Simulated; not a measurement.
Input and command of a calculation (plane waves; scalar-relativistic PAW potentials unless the input names others):

```yaml
crystal:
  lattice:
    - [-3.8240492757, 3.8240492757, 2.5806443203]
    - [3.8240492757, -3.8240492757, 2.5806443203]
    - [3.8240492757, 3.8240492757, -2.5806443203]
  atoms:
    - { symbol: li, position: [0.2279888515, 0.5, 0.7279888515] }
    - { symbol: Li, position: [0.5, 0.7720111485, 0.2720111485] }
    - { symbol: Li, position: [0.7720111485, 0.5, 0.2720111485] }
    - { symbol: Li, position: [0.5, 0.2279888515, 0.7279888515] }
    - { symbol: H, position: [0.2290027734, 0.2290027734, 0.4580055468] }
    - { symbol: H, position: [0.2290027734, 0.7709972266, 0.0] }
    - { symbol: H, position: [0.7709972266, 0.7709972266, 0.5419944532] }
    - { symbol: H, position: [0.7709972266, 0.2290027734, 0.0] }
    - { symbol: Pd, position: [0.0, 0.250725267, 0.250725267] }
    - { symbol: Pd, position: [0.250725267, 0.0, 0.250725267] }
    - { symbol: Pd, position: [0.0, 0.749274733, 0.749274733] }
    - { symbol: Pd, position: [0.749274733, 0.0, 0.749274733] }
basis:
  ecutwfc: 420
kpoints:
  mp_grid: { grid: [10, 10, 10] }
hamiltonian:
  xc: pbe
scf:
  occupations: { method: gaussian, width: 0.1 }
  max_iter: 100
output:
  forces: true
  eigenvalues: true
  stress: true
```

```bash
dft run input.yaml --threads 1 --pin off --max-ram 2560MiB --backend cpu --events-out ev --progress --plain --runs-dir out
```

**Question.** What is wrong with this input?

**Answer.** The program refuses it, because of an unknown element (crystal.atoms[0].symbol: "Li" → "li"). With the sound run's settings it is accepted.

Abridged log:
```
Error: YAML parse error: error: line 7 column 17: `li` is not an element symbol (H … Og, case-exact)
 --> <input>:7:17
  |
5 |     - [3.8240492757, 3.8240492757, -2.5806443203]
6 |   atoms:
7 |     - { symbol: li, position: [0.2279888515, 0.5, 0.7279888515] }
  |                 ^ `li` is not an element symbol (H … Og, case-exact)
8 |     - { symbol: Li, position: [0.5, 0.7720111485, 0.2720111485] }
9 |     - { symbol: Li, position: [0.7720111485, 0.5, 0.2720111485] }
  |
```